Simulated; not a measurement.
**Cu3Sn: reading a single point**

```yaml
crystal:
  lattice:
    - [5.43311, 0.00000, 0.00000]
    - [0.00000, 4.35177, 0.00000]
    - [0.00000, 0.00000, 4.71965]
  atoms:
    - { symbol: Cu, position: [0.00000, 0.25000, 0.66310] }
    - { symbol: Cu, position: [0.50000, 0.25000, 0.66310] }
    - { symbol: Cu, position: [0.50000, 0.75000, 0.33690] }
    - { symbol: Cu, position: [0.00000, 0.75000, 0.33690] }
    - { symbol: Cu, position: [0.25000, 0.75000, 0.82770] }
    - { symbol: Cu, position: [0.75000, 0.25000, 0.17230] }
    - { symbol: Sn, position: [0.25000, 0.25000, 0.16870] }
    - { symbol: Sn, position: [0.75000, 0.75000, 0.83130] }
```

Level: PBE, non-collinear spin; 420 eV; 4×5×5 Γ-centred mesh; fermi-dirac occupations (width 0.102 eV); the program, fixed geometry.

The state carries no moments; the state need not be the lowest.

**Question.** What does the stress say?

**Answer.** The pressure is 5.4 GPa (compression positive), so with the atoms held at these fractions the cell would first expand. The principal stresses 4.2, 4.6, 7.3 GPa differ, so its shape would change too.

**Question.** Where is the largest force?

**Answer.** The largest is on Cu5 (and as large on other atoms): 0.37 eV/Å, components (0.00, 0.00, -0.37). It makes 73° with the line to a nearest neighbour, Cu1 at 2.68 Å.

**Question.** Describe some of the short contacts.

**Answer.** Cu–Cu at 2.67 Å: least valence density 0.23 e/Å³ and ELF 0.24 there. Cu–Sn at 2.69 Å: least valence density 0.29 e/Å³ and ELF 0.31 there. These are pseudo-fields; inside the PAW spheres they differ from the all-electron ones.

**Question.** Metal or insulator?

**Answer.** It is a metal, with about 2.7 states/eV a cell as the mean within 0.25 eV of the Fermi level, mostly Sn p (45 %) and Cu d (26 %).

Origin: a known structure type with other elements, at an estimated volume, so it need not be a known compound.

Run time: the run behind this (8 atoms in its input) needed 1.9 min on 4 threads (processor not recorded). The program was a development build.
